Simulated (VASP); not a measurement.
# As: response to an epitaxial strain

As, R-3m (no. 166), 6 atoms in the cell. PBE, relaxations at fixed in-plane lattice; PAW potentials As (PBE set).

## Input

INCAR.step1:
```
PREC     = Accurate       # precision mode
ENCUT    = 350            # plane-wave cutoff, eV
EDIFF    = 1E-8           # SCF threshold, eV
ISMEAR   = 1              # smearing method
SIGMA    = 0.2            # smearing width, eV
LREAL    = F              # projectors in reciprocal space
LASPH    = T              # aspherical terms in the spheres
NELM     = 100            # most SCF steps
ALGO     = Normal         # electronic algorithm
LWAVE    = F              # write WAVECAR
LCHARG   = F              # write CHGCAR
IBRION   = 2              # ionic algorithm
NSW      = 60             # ionic steps
ISIF     = 3              # what is computed and relaxed
EDIFFG   = -0.002         # ionic threshold
POTIM    = 0.5            # step
KPAR     = 4             
```

INCAR.step2, as INCAR.step1 but for:
```
- EDIFFG = -0.002
+ EDIFFG = -5E-4
+ LATTICE_CONSTRAINTS = .FALSE. .FALSE. .TRUE.
```

KPOINTS:
```
Automatic mesh
0
Gamma
  17 17 5
  0 0 0
```

POSCAR.step1:
```
As
1.0
    3.7615938000      0.0000000000      0.0000000000
   -1.8807969000      3.2576357900      0.0000000000
    0.0000000000      0.0000000000     10.5421859800
As
6
Direct
    0.0000000000      0.0000000000      0.2260000000
    0.6666666700      0.3333333300      0.1073333300
    0.6666666700      0.3333333300      0.5593333300
    0.3333333300      0.6666666700      0.4406666700
    0.3333333300      0.6666666700      0.8926666700
    0.0000000000      0.0000000000      0.7740000000
```

POSCAR.step2:
```
As
1.0
    3.8110562518      0.0000000000      0.0000000000
   -1.9055281259      3.3004715298      0.0000000000
    0.0000000000      0.0000000000     10.8567413912
As
6
Direct
    0.0000000000      0.0000000000      0.2262625298
    0.6666666700      0.3333333300      0.1070708002
    0.6666666700      0.3333333300      0.5595958598
    0.3333333300      0.6666666700      0.4404041402
    0.3333333300      0.6666666700      0.8929291998
    0.0000000000      0.0000000000      0.7737374702
```

POSCAR.step4:
```
As
1.0
    3.7920009705      0.0000000000      0.0000000000
   -1.8960004852      3.2839691721      0.0000000000
    0.0000000000      0.0000000000     10.8567413912
As
6
Direct
    0.0000000000      0.0000000000      0.2262625298
    0.6666666700      0.3333333300      0.1070708002
    0.6666666700      0.3333333300      0.5595958598
    0.3333333300      0.6666666700      0.4404041402
    0.3333333300      0.6666666700      0.8929291998
    0.0000000000      0.0000000000      0.7737374702
```

POSCAR.step6:
```
As
1.0
    3.8015286111      0.0000000000      0.0000000000
   -1.9007643056      3.2922203509      0.0000000000
    0.0000000000      0.0000000000     10.8567413912
As
6
Direct
    0.0000000000      0.0000000000      0.2262625298
    0.6666666700      0.3333333300      0.1070708002
    0.6666666700      0.3333333300      0.5595958598
    0.3333333300      0.6666666700      0.4404041402
    0.3333333300      0.6666666700      0.8929291998
    0.0000000000      0.0000000000      0.7737374702
```

POSCAR.step8:
```
As
1.0
    3.8205838924      0.0000000000      0.0000000000
   -1.9102919462      3.3087227086      0.0000000000
    0.0000000000      0.0000000000     10.8567413912
As
6
Direct
    0.0000000000      0.0000000000      0.2262625298
    0.6666666700      0.3333333300      0.1070708002
    0.6666666700      0.3333333300      0.5595958598
    0.3333333300      0.6666666700      0.4404041402
    0.3333333300      0.6666666700      0.8929291998
    0.0000000000      0.0000000000      0.7737374702
```

POSCAR.step10:
```
As
1.0
    3.8301115330      0.0000000000      0.0000000000
   -1.9150557665      3.3169738874      0.0000000000
    0.0000000000      0.0000000000     10.8567413912
As
6
Direct
    0.0000000000      0.0000000000      0.2262625298
    0.6666666700      0.3333333300      0.1070708002
    0.6666666700      0.3333333300      0.5595958598
    0.3333333300      0.6666666700      0.4404041402
    0.3333333300      0.6666666700      0.8929291998
    0.0000000000      0.0000000000      0.7737374702
```

Commands (each step's output is kept before the next begins):
```
cat potpaw_PBE.64/As/POTCAR > POTCAR
cp INCAR.step1 INCAR
cp POSCAR.step1 POSCAR
mpirun -np 4 vasp_std > vasp.out
# POSCAR: the relaxed cell with a and b scaled by 1
cp INCAR.step2 INCAR
cp POSCAR.step2 POSCAR
mpirun -np 4 vasp_std > vasp.out
cp CONTCAR POSCAR
mpirun -np 4 vasp_std > vasp.out
# POSCAR: the relaxed cell with a and b scaled by 0.995
cp POSCAR.step4 POSCAR
mpirun -np 4 vasp_std > vasp.out
cp CONTCAR POSCAR
mpirun -np 4 vasp_std > vasp.out
# POSCAR: the relaxed cell with a and b scaled by 0.9975
cp POSCAR.step6 POSCAR
mpirun -np 4 vasp_std > vasp.out
cp CONTCAR POSCAR
mpirun -np 4 vasp_std > vasp.out
# POSCAR: the relaxed cell with a and b scaled by 1.0025
cp POSCAR.step8 POSCAR
mpirun -np 4 vasp_std > vasp.out
cp CONTCAR POSCAR
mpirun -np 4 vasp_std > vasp.out
# POSCAR: the relaxed cell with a and b scaled by 1.005
cp POSCAR.step10 POSCAR
mpirun -np 4 vasp_std > vasp.out
cp CONTCAR POSCAR
mpirun -np 4 vasp_std > vasp.out
```

## Result

- d ln c / d ln a, c relaxed at each in-plane lattice: -2.05
- Biaxial modulus (GPa): 111

Cells held at set in-plane strains, c relaxed:

| In-plane strain (%) | c (Å) | In-plane stress (GPa, compression positive) | Energy (meV/atom) |
|---|---|---|---|
| -0.5 | 10.9814 | 0.53 | 0.3 |
| -0.2 | 10.9201 | 0.27 | 0.1 |
| 0.0 | 10.8636 | -0.01 | 0.0 |
| 0.2 | 10.8098 | -0.29 | 0.1 |
| 0.5 | 10.7583 | -0.58 | 0.4 |

VASP 6.6.1 took 1018 s on 4 cores (Intel Xeon 6975P-C (Granite Rapids)), a shared host.
